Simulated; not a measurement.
Level of theory: DFT PBE, scalar-relativistic, plane waves, PAW. All cells share a 420 eV cutoff and Γ-centred k meshes spaced at most about 0.3 Å⁻¹ (about 0.25 or finer for metals, 2π included). No spin polarisation.

Temperature and zero-point effects are left out.

Two forms of Ti₂Cl were relaxed alike.

A.

```yaml
crystal:
  lattice:
    - [1.56273, 0.90224, 14.19697]
    - [-1.56273, 0.90224, 14.19697]
    - [0.00000, -1.80449, 14.19697]
  atoms:
    - { symbol: Ti, position: [0.58919, 0.58919, 0.58919] }
    - { symbol: Ti, position: [0.30691, 0.30691, 0.30691] }
    - { symbol: Ti, position: [0.41081, 0.41081, 0.41081] }
    - { symbol: Ti, position: [0.69309, 0.69309, 0.69309] }
    - { symbol: Cl, position: [0.88365, 0.88365, 0.88365] }
    - { symbol: Cl, position: [0.11635, 0.11635, 0.11635] }
```

B.

```yaml
crystal:
  lattice:
    - [3.15259, 0.00000, 0.00000]
    - [-1.57629, 2.73022, 0.00000]
    - [0.00000, 0.00000, 11.61656]
  atoms:
    - { symbol: Ti, position: [0.33333, 0.66667, 0.41238] }
    - { symbol: Ti, position: [0.33333, 0.66667, 0.08762] }
    - { symbol: Ti, position: [0.66667, 0.33333, 0.91238] }
    - { symbol: Ti, position: [0.66667, 0.33333, 0.58762] }
    - { symbol: Cl, position: [0.00000, 0.00000, 0.25000] }
    - { symbol: Cl, position: [0.00000, 0.00000, 0.75000] }
```

Problem. Which form is favoured at zero pressure, and by what margin per atom?

Solution. A is lower, by 234 meV/atom. A has space group R-3m (No. 166), 20.0 Å³/atom and no gap on its mesh; B has space group P6_3/mmc (No. 194), 16.7 Å³/atom and no gap. Counting Cl atoms around Ti (those within 1.25 times the shortest such distance or 1.15 times the sum of covalent radii, 1.27 where that leaves under three; a plus sign parts nearer from farther groups; the shortest distance is added where it exceeds 1.18 times the sum of covalent radii; a slash parts the counts of unlike sites), A has Ti 3/3+3 from 4.2 Å and B has Ti 3. In A, Ti on its first site is surrounded by 3 Cl at 2.45 Å, 3 Ti at 2.83 Å and 6 Ti at 3.13 Å; around Ti on its second site lie 6 Ti at 2.83–2.88 Å and 6 Ti at 3.13 Å; around Cl lie 3 Ti at 2.45 Å. In B, Ti has 3 Cl at 2.62 Å, 3 Ti at 2.73 Å and 6 Ti at 3.15 Å; Cl is surrounded by 6 Ti at 2.62 Å and 6 Cl at 3.15 Å. Both come from invented guesses.

Cells relaxed within their symmetry can be saddle points.
